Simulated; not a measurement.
Vibrational response of InTe

These are results of DFT PBE, scalar-relativistic, plane waves, PAW, not measurements. Cutoff 420 eV, 14×14×14 k-points (Γ-centred), Fermi-Dirac smearing of 0.15 eV. No spin polarisation. Phonons by linear response, acoustic sum rule imposed.

Relaxed structure:
```
CELL_PARAMETERS angstrom
0.00000 3.53050 3.53050
3.53050 0.00000 3.53050
3.53050 3.53050 0.00000
ATOMIC_POSITIONS crystal
In 0.75000 0.75000 0.75000
Te 0.00000 0.00000 0.00000
```

It was reached by relaxing an invented guess, and it needn't be the stable form of this composition. In a metal, frequencies depend on the k mesh and the smearing, soft modes most. Spin–orbit coupling is left out, which matters for heavy elements.

Optical modes at Γ:
```
frequency (meV)  degeneracy
           13.3           3
```

All 3 optical modes at Γ are real: no displacement of atoms at fixed cell lowers the energy to second order. Strains and modes at other wave vectors aren't tested by this run.

The PBE phonon run behind this took 2.7 min (wall time) on one thread of Arm Neoverse V1, with a peak memory of 1.4 GiB. The host was shared, so the time is rough. The program was a development build.
